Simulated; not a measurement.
## Kick test of a cell of TiGe₄W

The structure comes from a proposed guess, relaxed at this level; another structure or a mixture of phases may lie lower.

Computed with DFT PBE, scalar-relativistic, plane waves, PAW. Settings: cutoff 420 eV, Γ-centred mesh 8×8×8 on the computed 6-atom cell, Gaussian smearing of 0.10 eV; no spin polarisation.

The cell below (6 atoms, space group F222 (No. 22)) is relaxed within its symmetry.

```xyz
6
Lattice="0.0000 4.3655 4.4012 2.4696 0.0000 4.4012 2.4696 4.3655 0.0000" Properties=species:S:1:pos:R:3 pbc="T T T"
Ti    0.0000    0.0000    0.0000
Ge    2.4696    5.7370    4.4012
Ge    1.2348    0.7589    2.2006
Ge    2.4696    2.9940    4.4012
Ge    1.2348    3.6066    2.2006
W     3.7043    6.5482    6.6018
```

For the test a repeat of it with 12 atoms (edges 5.02, 5.05, 7.93 Å) was strained at random (σ = 1.5 % a component), the atoms were moved at random (σ = 0.10 Å), and all was relaxed again on a coarse 4×4×4 mesh (in the run’s order of axes) with 0.20 eV smearing, with no symmetry imposed.

These runs have no spin–orbit coupling, which can matter for W.

Problem. Is the structure stable against such a distortion?

Solution. It returns, within 1 meV/atom of the unmoved cell on that mesh and with the same symmetry when read at 0.1 Å (P1 at 0.01 Å, so small strains and shifts remain). So it is stable against the distortions that fit this cell and that this random move excites. Modes that don't fit the cell aren't tested.

Wall times, where recorded: PBE single point (12 atoms), 27 s; PBE cell relaxation (2 runs, 6 to 12 atoms), 2.1 to 3.6 min each. They ran on one thread of Intel Xeon 6975P-C (Granite Rapids). Launch command: `dft run input.yaml --threads 1 --pin off --max-ram 2560MiB --backend cpu --events-out ev --progress --plain --runs-dir out`. This isn't a like-for-like benchmark. The hosts were shared, so the times are rough. The program was a development build.
